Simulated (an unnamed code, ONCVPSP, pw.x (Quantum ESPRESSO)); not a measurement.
## Equation-of-state test of one ONCV potential (K (Z = 19))

- Element: potassium
- Generator: ONCVPSP 4.0.1.1 (patched build)
- Type: optimised norm-conserving Vanderbilt (ONCV)
- Functional: PBE
- Relativity: scalar-relativistic
- Frozen core: [Ne] 3s2
- Valence charge: 7
- Reference configuration: 3p6 4s1
- Partial waves: 4s: rc 4.00 bohr, ncon 4, nbas 8, qcut 1.4 1/bohr, 2 projectors, debl 4 Ha; 3p: rc 2.05 bohr, ncon 4, nbas 9, qcut 6.9 1/bohr, 2 projectors, debl 3.1 Ha; d scattering state at 0.13 Ha: rc 4.00 bohr, ncon 4, nbas 7, qcut 2.8 1/bohr, 2 projectors, debl 1.8 Ha
- Local potential: polynomial inside 1.80 bohr (lpopt 5, dvloc0 0 Ha)
- Core correction: Teter function, fcfact 4.75, rcfact 1.4

Crystal test: fcc K in pw.x 7.5, no spin, 9³ k-points, Fermi–Dirac smearing 0.01 Ry, cutoffs 50/200 Ry. The lattice is a test structure that the element need not adopt, and mesh and smearing are coarse.

pw.x input:

```
&control
  calculation='scf', prefix='x', pseudo_dir='./', outdir='./tmp', tstress=.true., disk_io='none'
/
&system
  ibrav=0, nat=1, ntyp=1, ecutwfc=50, ecutrho=200, nbnd=11,
  occupations='smearing', smearing='fd', degauss=0.01
/
&electrons
  conv_thr=1e-09, mixing_beta=0.4, electron_maxstep=70
/
ATOMIC_SPECIES
K 1.0 K.UPF
CELL_PARAMETERS angstrom
  0.00000000 3.33975484 3.33975484
  3.33975484 0.00000000 3.33975484
  3.33975484 3.33975484 0.00000000
ATOMIC_POSITIONS crystal
K 0.0000 0.0000 0.0000
K_POINTS automatic
9 9 9 0 0 0
```

```bash
pw.x < K.scf.in > K.scf.out
```

Task: How does the run end?

Result: It converges; the pressure is 0.55 GPa against -0.01 GPa from all-electron LAPW. This is a poor potential for the solid. The generator flags a localised state at positive energy (s at 1 eV). Atomic configuration tests: 4 of 4 tests not solved or not reliable. The log shows:

```
     c_bands:  3 eigenvalues not converged
     [... 16 repeated lines left out ...]
     total energy              =     -35.50447519 Ry
     estimated scf accuracy    <       0.00098925 Ry
     iteration #  2     ecut=    50.00 Ry     beta= 0.40
     total energy              =     -35.50449485 Ry
     estimated scf accuracy    <       0.00029596 Ry
     iteration #  3     ecut=    50.00 Ry     beta= 0.40
     total energy              =     -35.50451957 Ry
     estimated scf accuracy    <       0.00001946 Ry
     iteration #  4     ecut=    50.00 Ry     beta= 0.40
     total energy              =     -35.50452122 Ry
     estimated scf accuracy    <       0.00000009 Ry
     iteration #  5     ecut=    50.00 Ry     beta= 0.40
     total energy              =     -35.50452134 Ry
     estimated scf accuracy    <       0.00000009 Ry
     iteration #  6     ecut=    50.00 Ry     beta= 0.40
     total energy              =     -35.50452124 Ry
     estimated scf accuracy    <       0.00000023 Ry
     iteration #  7     ecut=    50.00 Ry     beta= 0.40
     total energy              =     -35.50452132 Ry
     estimated scf accuracy    <       0.00000003 Ry
     iteration #  8     ecut=    50.00 Ry     beta= 0.40
     total energy              =     -35.50452132 Ry
     estimated scf accuracy    <          8.8E-09 Ry
     iteration #  9     ecut=    50.00 Ry     beta= 0.40
     the Fermi energy is     1.5697 ev
!    total energy              =     -35.50452132 Ry
     estimated scf accuracy    <          5.1E-10 Ry
     smearing contrib. (-TS)   =      -0.00291084 Ry
     The total energy is F=E-TS. E is the sum of the following terms:
     one-electron contribution =     -18.52043183 Ry
     hartree contribution      =      10.18855701 Ry
     xc contribution           =      -9.37141995 Ry
     ewald contribution        =     -17.79831571 Ry
     convergence has been achieved in   9 iterations
          total   stress  (Ry/bohr**3)                   (kbar)     P=        5.45
     Message from routine punch:
     Nothing written, as per user request (disk_io='none')
```

Cost: one of the runs behind this, made with ONCVPSP, took 5.7 s of wall time on one thread of Arm Neoverse N1. Command: `oncvpsp.x < K.dat > K.out`. The host was shared with other jobs, which can slow a run.
